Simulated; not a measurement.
# SrFeO2: the cost of one run

Computed with an electronic-structure code (DFT LDA+U (U_eff = 8 eV on Fe d), plane waves, PAW, unless a step's input says otherwise).

1 further run of the same task is left out (it didn't finish).

## (1) The starting structure

The structure is tetragonal, space group P4/mmm (No. 123). The conventional cell has a = 3.991 Å, b = 3.991 Å, c = 3.475 Å, α = 90.00°, β = 90.00°, γ = 90.00°. Around Sr (site symmetry 4/mmm) lie 8 O at 2.65 Å. Around Fe (site symmetry 4/mmm) lie 4 O at 2.00 Å. O (site symmetry mmm) has 2 Fe at 2.00 Å and 4 Sr at 2.65 Å as nearest neighbours.

Structure file:

```
Sr Fe O
1.0
     3.99107    0.00000    0.00000
     0.00000    3.99107    0.00000
     0.00000    0.00000    3.47481
Sr Fe O
1 1 2
Cartesian
  1.9955 1.9955 1.7374
  0.0000 0.0000 0.0000
  1.9955 0.0000 0.0000
  0.0000 1.9955 0.0000
```

An earlier series on this cell reached its lowest free state from «ferromagnetic start, free, symmetry kept, no search», perhaps among other starts.

## (2) Spin-orbit coupling, direction held

Contents of input.yaml:

```yaml
crystal:
  lattice:
    - [3.99107008, 0.0, 0.0]
    - [0.0, 3.99107008, 0.0]
    - [0.0, 0.0, 3.47481007]
  atoms:
    - { symbol: Sr, position: [0.5, 0.5, 0.5] }
    - { symbol: Fe, position: [0.0, 0.0, 0.0], spin: 4.0, spin_axis: [0.0, 0.0, 1.0] }
    - { symbol: O, position: [0.5, 0.0, 0.0] }
    - { symbol: O, position: [0.0, 0.5, 0.0] }
basis:
  ecutwfc: 420
  ecutrho_ratio: 4
kpoints:
  mp_grid: { grid: [5, 5, 6] }
hamiltonian:
  xc: lda
  hubbard:
    sites:
      - { site: 1, l: d, u_eff: 8.0, starting_ns: [{ occupation_matrix: s1 }] }
    occupation_matrices:
      s1:
        spinor_matrix:
          - [[0.97, 0.0], [0.0, 0.0], [0.0, 0.0], [0.0, 0.0], [0.0, 0.0], [0.0, 0.0], [0.0, 0.0], [0.0, 0.0], [0.0, 0.0], [0.0, 0.0]]
          - [[0.0, 0.0], [0.97, 0.0], [0.0, 0.0], [0.0, 0.0], [0.0, 0.0], [0.0, 0.0], [0.0, 0.0], [0.0, 0.0], [0.0, 0.0], [0.0, 0.0]]
          - [[0.0, 0.0], [0.0, 0.0], [0.97, 0.0], [0.0, 0.0], [0.0, 0.0], [0.0, 0.0], [0.0, 0.0], [0.0, 0.0], [0.0, 0.0], [0.0, 0.0]]
          - [[0.0, 0.0], [0.0, 0.0], [0.0, 0.0], [0.97, 0.0], [0.0, 0.0], [0.0, 0.0], [0.0, 0.0], [0.0, 0.0], [0.0, 0.0], [0.0, 0.0]]
          - [[0.0, 0.0], [0.0, 0.0], [0.0, 0.0], [0.0, 0.0], [0.97, 0.0], [0.0, 0.0], [0.0, 0.0], [0.0, 0.0], [0.0, 0.0], [0.0, 0.0]]
          - [[0.0, 0.0], [0.0, 0.0], [0.0, 0.0], [0.0, 0.0], [0.0, 0.0], [0.97, 0.0], [0.0, 0.0], [0.0, 0.0], [0.0, 0.0], [0.0, 0.0]]
          - [[0.0, 0.0], [0.0, 0.0], [0.0, 0.0], [0.0, 0.0], [0.0, 0.0], [0.0, 0.0], [0.02, 0.0], [0.0, 0.0], [0.0, 0.0], [0.0, 0.0]]
          - [[0.0, 0.0], [0.0, 0.0], [0.0, 0.0], [0.0, 0.0], [0.0, 0.0], [0.0, 0.0], [0.0, 0.0], [0.02, 0.0], [0.0, 0.0], [0.0, 0.0]]
          - [[0.0, 0.0], [0.0, 0.0], [0.0, 0.0], [0.0, 0.0], [0.0, 0.0], [0.0, 0.0], [0.0, 0.0], [0.0, 0.0], [0.02, 0.0], [0.0, 0.0]]
          - [[0.0, 0.0], [0.0, 0.0], [0.0, 0.0], [0.0, 0.0], [0.0, 0.0], [0.0, 0.0], [0.0, 0.0], [0.0, 0.0], [0.0, 0.0], [0.02, 0.0]]
    ns_hold: { iters: 8 }
scf:
  occupations: { method: gaussian, width: 0.05 }
  lower_state_search: "off"
  max_iter: 150
output:
  forces: true
  stress: true
  eigenvalues: true
  populations: true
  hubbard: { sites: [{ site: 1, l: d }] }
magnetization:
  noncollinear: true
  spin_orbit: true
  spin_locking: { lock_directions: true }
```

The typed matrices put 0.97 on the chosen orbitals and 0.02 on the others, and are held for 8 cycles. The lock stays on to the end, so the result is a constrained state. This run includes spin–orbit coupling.

On the command line:

```bash
$ dft run input.yaml --threads 2 --pin off --max-ram 3072MiB --backend cpu --events-out ev --progress --plain --runs-dir out
```

Q: Estimate wall time and peak memory on 2 threads of Arm Neoverse V1, shared host.

About 38 s, with a peak of 0.6 GiB.
